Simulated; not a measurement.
**How the vibrations of Ga₂AsN change with volume**

These are results of an electronic-structure code, DFT PBEsol, scalar-relativistic, plane waves, PAW, not measurements. Cutoff 420 eV, 12×12×12 k-points (Γ-centred), Fermi-Dirac smearing of 0.15 eV. No spin polarisation. Phonons by linear response, acoustic sum rule imposed.

Equilibrium structure at this level:
```
CELL_PARAMETERS angstrom
1.78616 1.03124 6.02359
-1.78616 1.03124 6.02359
0.00000 -2.06248 6.02359
ATOMIC_POSITIONS crystal
Ga 0.98307 0.98307 0.98307
Ga 0.51369 0.51369 0.51369
As 0.37780 0.37780 0.37780
N 0.87544 0.87544 0.87544
```

The cell was built by swapping an element in a database structure (itself possibly hypothetical) and relaxing; it need not be the stable form of this composition. In a metal, frequencies depend on the k mesh and the smearing, soft modes most.

Cells at 0.98 and 1.02 times the equilibrium volume were relaxed in shape and atoms as far as symmetry leaves them free; γ = −d ln ν / d ln V, modes matched by rank.

Q: Give the optical frequencies at Γ (cm⁻¹) at the three volumes and the mode Grüneisen parameters.

A:
```
0.98 V    V  1.02 V      γ  degeneracy
    77   79      80  -1.21           2
   236  231     226   1.04           1
   275  270     265   0.97           2
   281  274     267   1.27           1
   356  340     325   2.30           2
   563  553     544   0.83           1
```

Q: What pressures hold the two strained cells, and what bulk modulus follows?

A: 2.00 GPa at 0.98 V and -1.79 GPa at 1.02 V, so B = −dP/d ln V ≈ 95 GPa.

Wall-clock times, where recorded: PBEsol cell relaxation (4 atoms), 40 s; PBEsol fixed-volume relaxation (2 runs, 4 atoms), 45 s each; PBEsol phonon run (3 runs), 6.9 to 7.1 min each. They ran on 2 threads of Intel Xeon 6975P-C (Granite Rapids). Launch command: `dft run input.yaml --threads 2 --pin off --max-ram 7168MiB --backend cpu --events-out ev --progress --plain --runs-dir out`. Each time covers all that its run computed. The hosts were shared, and the program was a development build.
